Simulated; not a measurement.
Method: DFT PBE, scalar-relativistic, plane waves, PAW. Settings: cutoff 420 eV, Γ-centred meshes spaced at most about 0.3 Å⁻¹, and about 0.25 Å⁻¹ or finer for metals (2π included), Gaussian smearing. No spin polarisation.

The zero of energy is the elements' standard structures at the same level; no fitted shifts are applied.

These are static total energies at zero pressure. Only the structures computed here compete, so a lower one can exist. Spin–orbit coupling, which can matter for Sb, is left out.

A search for Sc₄BSb₃ gave 6 distinct relaxed structures. Coordination counts Sb atoms around B and Sc (those within 1.25 times the shortest such distance or 1.15 times the sum of covalent radii, 1.27 where that leaves under three; the shortest distance is added where it exceeds 1.18 times the sum of covalent radii; a slash parts the counts of unlike sites). Cells relaxed within their symmetry can be saddle points.

**Question.** Which structure of Sc₄BSb₃ came out lowest?

**Answer.** The one with space group Pmm2 (No. 25), reached from: Ca4GaSn3 type (Pmm2). It has a = 3.711 Å, b = 4.057 Å, c = 12.105 Å, 22.8 Å³/atom, no gap on the mesh. Sc on its first site has 1 B at 2.40 Å and 4 Sb at 2.95 Å; around Sc on its second site lie 5 Sb at 2.83–2.90 Å, 2 B at 3.12 Å and 2 Sc at 3.38 Å; B is surrounded by 1 Sc at 2.40 Å, 2 Sb at 2.51 Å, 4 Sc at 2.79 Å and 2 Sc at 3.12 Å; around Sb on its first site lie 5 Sc at 2.90–2.94 Å; 4 more sites not described. Its energy over the elements is −0.52 eV/atom. Whether it is stable depends on the other phases of the system, which aren't compared here. An observed structure of this formula, if there is one, may be missing.

```
Sc B Sb
1.0
     3.71105    0.00000    0.00000
     0.00000    4.05664    0.00000
     0.00000    0.00000   12.10489
Sc B Sb
4 1 3
Direct
  0.00000 0.00000 0.29428
  0.00000 0.50000 0.90089
  0.50000 0.50000 0.13382
  0.50000 0.00000 0.57471
  0.00000 0.00000 0.09633
  0.00000 0.50000 0.66125
  0.50000 0.50000 0.38228
  0.50000 0.00000 0.95644
```

**Question.** How much higher is the P-6m2 structure with 23.9 Å³/atom and coordination Sc 4/6, B 6 from 4.1 Å (reached from: random cell)?

**Answer.** 33 meV/atom. It has no gap on its mesh.

**Question.** How much higher is the P6_3/mmc structure with 22.9 Å³/atom and coordination Sc 3/6, B 6 from 4.1 Å (reached from: a cell proposed by chemical analogy)?

**Answer.** 41 meV/atom. It has no gap on its mesh.

Some candidate types were left out of the draw beforehand, so a known form may be missing.
